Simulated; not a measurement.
input.yaml

```yaml
crystal:
  lattice:
    - [-1.3942485073, 1.3942485073, 1.3942485073]
    - [1.3942485073, -1.3942485073, 1.3942485073]
    - [1.3942485073, 1.3942485073, -1.3942485073]
  atoms:
    - { symbol: Cr, position: [0.0, 0.0, 0.0] }
hamiltonian:
  xc: lda
  pseudopotentials:
    kind: paw
    paw:
      Cr: "pseudopotentials/Cr.paw"
basis:
  ecutwfc: 420
  fft_grid_basis: typed
kpoints:
  mp_grid: { grid: [26, 26, 26], shift: [0, 0, 0] }
magnetization:
  spin_polarized: false
scf:
  occupations: { method: fermi_dirac, width: 0.1 }
output:
  stress: true
```

and its output:

```
Warning: the record states the generating functional pbe (its physics header spells it `PBE`), which answers neither for hamiltonian.xc's functional nor for the lda family's — results may be inconsistent (PPs are generated against a specific XC)
Engine: dft, x86_64-unknown-linux-gnu
Pseudopotentials: kind: paw
Pseudopotential: Cr, paw, valence charge 14, recommended cutoff 420 eV (normal) 
Functional definition: SPW92
  exchange = slater_x
  correlation = pw_c
Crystal: 1 atoms, lattice volume = 10.841 Å³
Basis set: ecut = 420 eV, 201 PW (Γ)
Bands: 11, of which v1, the nominal top of the filled ones, is band 7 counted from 1 (6 counted from 0)
Symmetry: 48 space group operations
Space group: Im-3m (ITA 229), of the structure as read, at distance tolerance 2.2e-5 Å
k-points: 511 of 17576
Non-local potential: Cr, projectors of the file, l = 0: 3, l = 1: 2, l = 2: 3, l = 3: 1
PAW form: soft (Blöchl's): semilocal exchange-correlation on the pseudo side does not see the compensation charge
PAW frozen core: Cr, regenerated for the run's functional, and the local potential with it (the file was generated under x = pbe(κ = 0.804, μ = 0.2195149727645171), c = pbe(β = 0.06672455060314922))
PAW one-centre angular grid: Cr, 590 points (default); XC on 64 Gauss nodes
Initial density: superposition of atomic densities (neutral atoms: chi_scale 0, normalization atom), corrected by the library's trained network
Initial wavefunctions: pseudopotential atomic-orbital guess
Functional: x = slater, c = lda
SCF iter   1: F=—  HF=-3323.078705 eV  |F-HF|=—  |Δ(HF+E_count)|=         —  Δρ=1.01e-2  dr2=3.20e-3  ethr=1.77e-3  ⟨swp⟩=3.8  Hψ=27512  notcnv=0
SCF iter   2: F=—  HF=-3323.078204 eV  |F-HF|=—  |Δ(HF+E_count)|=   5.01e-4  Δρ=4.39e-3  dr2=9.29e-4  ethr=2.28e-5  ⟨swp⟩=2.9  Hψ=14363  notcnv=0
SCF iter   3: F=—  HF=-3323.078055 eV  |F-HF|=—  |Δ(HF+E_count)|=   1.49e-4  Δρ=2.58e-3  dr2=2.15e-4  ethr=6.63e-6  ⟨swp⟩=2.9  Hψ=9196  notcnv=0
SCF iter   4: F=—  HF=-3323.078018 eV  |F-HF|=—  |Δ(HF+E_count)|=   3.69e-5  Δρ=1.12e-4  dr2=7.24e-7  ethr=1.53e-6  ⟨swp⟩=2.8  Hψ=9009  notcnv=0
SCF iter   5: F=—  HF=-3323.078019 eV  |F-HF|=—  |Δ(HF+E_count)|=   1.22e-6  Δρ=7.23e-6  dr2=1.28e-9  ethr=5.17e-9  ⟨swp⟩=1.7  Hψ=6982  notcnv=0
SCF iter   6: F=-3323.078019 eV  HF=-3323.078019 eV  |F-HF|=1.36e-12  |Δ(HF+E_count)|=  7.84e-10  Δρ=1.85e-6  dr2=4.18e-11  ethr=9.15e-12  ⟨swp⟩=1.6  Hψ=15804  notcnv=0
SCF 1 converged in 6 iterations: F = -3323.078019 eV  dr2 = 4.18e-11
SCF converged after 6 iterations
Free energy (F): -3323.078019 eV
Harris-Foulkes:  -3323.078019 eV  (|F-HF|=1.36e-12)
Internal energy: -3323.054151 eV  (E = F + TS)
E sigma→0 (E₀):  -3323.066085 eV
Entropy (-TS):   -0.023868 eV (-23.868 meV/atom)
Fermi energy:    20.563367 eV
--- Per-component energies (eV) ---
  E_band       = -126.493198
  E_kinetic    = 345.624097
  E_local      = -1124.217744  (includes V_loc(G=0)·N_el)
  E_nonlocal   = 83.683309
  E_hartree    = 494.370827
  E_xc         = -139.946689
  E_vxc        = -179.544170  (∫ρ·V_xc dr)
  E_paw        = -1141.238823  (= ΣΔE_a)
  E_vpaw       = -240.780729  (= ΣTr[D̂ρ^β])
  E_aug_tail   = 0.000316  (compensation charges beyond the density's cutoff)
  E_ewald      = -1841.694568
  E_core_change = 0.365125  (= ΣΔE_core)
  E_smearing   = -0.023868  (= −TS)
  E_closure    = 0.000000  (closes the sum)
  Σ components = -3323.078019   (vs F -3323.078019, Δ=0.00e0)
--- Stress (GPa, compression-positive) ---
        0.083606      -0.000000      -0.000000
       -0.000000       0.083606      -0.000000
       -0.000000      -0.000000       0.083606
  P = ⅓ Tr σ = 0.0836 GPa (0.836 kbar)
```

Time and hardware: a run of the calculation behind this needed 1.6 s of wall time on 4 threads (processor not recorded). The program was a development build.
